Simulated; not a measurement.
A series in volume ratio on YSi

Plane-wave density functional theory, PAW datasets, Gaussian smearing 0.05 eV: equation of state, the given cell scaled in volume with shape and atoms relaxed at each volume. The results are calculated, by an electronic-structure code.

The cell before it is scaled or strained (space group Cmcm, No. 63):
```
CELL_PARAMETERS angstrom
2.14080 -5.28610 0.00000
2.14080 5.28610 0.00000
0.00000 0.00000 3.83310
ATOMIC_POSITIONS crystal
Y 0.85940 0.14060 0.25000
Y 0.14060 0.85940 0.75000
Si 0.57590 0.42410 0.25000
Si 0.42410 0.57590 0.75000
```

Settings of every row: paw set soft_2; functional PBE; spin treatment none; moment partition spheres; spin axis none; wave cutoff 420 eV; k mesh 10x10x8; symmetry use detected.

Atom hubbard u: 0 on all atoms.

Limits: the cell comes from a prototype or a list of computed structures and needn't be the stable phase.

| row | volume ratio | V (Å³/atom) | energy above given cell (meV per atom) | pressure (GPa) |
| --- | --- | --- | --- | --- |
| 1 | 0.945 | 20.496 | ? | ? |
| 2 | 0.96 | 20.821 | 10.4 | 3.987 |
| 3 | 0.98 | 21.255 | 2.5 | 1.89 |
| 4 | 1 | 21.689 | 0 | 0 |
| 5 | 1.02 | 22.123 | 2.36 | -1.703 |
| 6 | 1.04 | 22.556 | 9.11 | -3.238 |
| 7 | 1.07 | 23.207 | 26.5 | -5.256 |
| 8 | 1.1 | 23.858 | 51.47 | -6.976 |

Question: what energy above given cell and pressure should row 1 give?

Worked fit of energy above given cell. Take u = (V_r/V)^(2/3) − 1 with V_r = 22.123 Å³ an atom, which is twice the finite (Eulerian) strain; such expansions in the strain, on which the Birch-Murnaghan equation of state is built, carry the rest volume and the bulk modulus. The shown rows have u = 0.04127, 0.02704, 0.0133, 0, -0.01284, -0.03139, -0.04909. Least squares give energy above given cell = 2.372 − 354.83 × u + 13237.3 × u² + 1842 × u³ meV per atom; a parabola predicts inner rows, each left out in turn, worse (root mean square 0.049 against 0.011 meV per atom). The rows lie off it by 0.00, 0.01, 0.00, -0.01, 0.00, 0.00, 0.00. Its lowest point lies at u = 0.0134, or V = 21.69 Å³ an atom, and the curvature there gives the bulk modulus with shape and atoms relaxed, B = (4/9)(1 + u)² E″(u)/V = 89.8 GPa. The withheld row has u = 0.05224, so the fit gives 2.372 − 354.83 × (0.05224) + 13237.3 × (0.05224)² + 1842 × (0.05224)³ = 20.22 meV per atom.

The calculation gave 20.21 meV per atom. The fit lies 0.01 meV per atom (0.019 % of the column's range) above it, one unit of the last digit. This row lies beyond the range of the fit.

Worked fit of pressure. Take u = (V_r/V)^(2/3) − 1 with V_r = 22.123 Å³ an atom, which is twice the finite (Eulerian) strain; such expansions in the strain, on which the Birch-Murnaghan equation of state is built, carry the rest volume and the bulk modulus. The shown rows have u = 0.04127, 0.02704, 0.0133, 0, -0.01284, -0.03139, -0.04909. Least squares give pressure = −1.7044 + 123.651 × u + 339.01 × u² + 155.1 × u³ GPa; a parabola predicts inner rows, each left out in turn, worse (root mean square 0.0041 against 0.0016 GPa). The rows lie off it by 0.000, 0.000, 0.000, 0.001, -0.001, 0.001, 0.000. The pressure vanishes at u = 0.0133, or V = 21.69 Å³ an atom, and there the bulk modulus with shape and atoms relaxed is B = −V dP/dV = (2/3)(1 + u) dP/du = 89.7 GPa. The withheld row has u = 0.05224, so the fit gives −1.7044 + 123.651 × (0.05224) + 339.01 × (0.05224)² + 155.1 × (0.05224)³ = 5.702 GPa.

The calculation gave 5.708 GPa. The fit lies 0.006 GPa (0.047 % of the column's range) below it; its largest miss of a shown row is 0.001 GPa. This row lies beyond the range of the fit.

Wall time of the runs with 4 atoms in the input, where recorded: PBE fixed-volume relaxation (7 runs), 26 to 32 s each; PBE single point, 44 s. They ran on 2 threads of Arm Neoverse V2. Launch command: `dft run input.yaml --threads 2 --pin off --max-ram 2662MiB --backend cpu --events-out ev --progress --plain --runs-dir out`. The times give a sense of scale, and aren't a controlled comparison. The hosts were shared, so the times are rough. The program was a development build.
